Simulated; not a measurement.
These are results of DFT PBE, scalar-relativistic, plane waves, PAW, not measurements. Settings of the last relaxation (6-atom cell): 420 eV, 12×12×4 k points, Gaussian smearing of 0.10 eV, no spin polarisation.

Energies over the elements count from the elements' standard structures at the same level (O₂ as a molecule), with no fitted energy shifts.

**Question.** Give a relaxed trial structure of a trigonal metal made of Mg and O, with a formation energy near −1.65 eV/atom and about 14 Å³ per atom, in a cell of 6 atoms. Its symmetry should be P-3m1 (No. 164).

**Answer.** Mg2O, space group P-3m1 (No. 164). Mg on a site of symmetry -3m is surrounded by 6 O at 2.15 Å and 12 Mg at 3.04–3.08 Å; Mg on a site of symmetry 3m has 3 O at 2.17 Å and 12 Mg at 3.04–3.14 Å; around Mg on a second site of symmetry -3m lie 12 Mg at 3.08–3.14 Å; O has 6 Mg at 2.15–2.17 Å.

```
Mg O
1.0
     3.07735    0.00000    0.00000
    -1.53868    2.66507    0.00000
     0.00000    0.00000   10.10258
Mg O
4 2
Cartesian
  0.0000 0.0000 0.0000
  0.0000 1.7767 7.6365
  1.5387 0.8884 2.4661
  0.0000 0.0000 5.0513
  0.0000 1.7767 1.2173
  1.5387 0.8884 8.8853
```

The volume per atom is 13.81 Å³, the density is 2.59 g/cm³ and the formation energy is −1.65 eV/atom. The gap on the 12×12×4 mesh of the 6-atom cell is 0 eV (a metal).

The structure comes from a proposed guess, relaxed at this level; another structure or a mixture of phases may lie lower. The answer needn't be unique; the calculation gave this one.

A later test with randomly moved atoms came back to the same energy, though modes that don't fit the test's cell weren't probed.

Wall time of the runs with 6 atoms in the input, where recorded: PBE single point (2 runs), 18 s each; PBE cell relaxation (2 runs), 25 to 88 s each. They ran on one thread of Intel Xeon at 2.5 GHz (Skylake/Cascade Lake). Launch command: `dft run input.yaml --threads 1 --pin off --max-ram 2560MiB --backend cpu --events-out ev --progress --plain --runs-dir out`. This isn't a like-for-like benchmark. The hosts were shared, and the program was a development build.
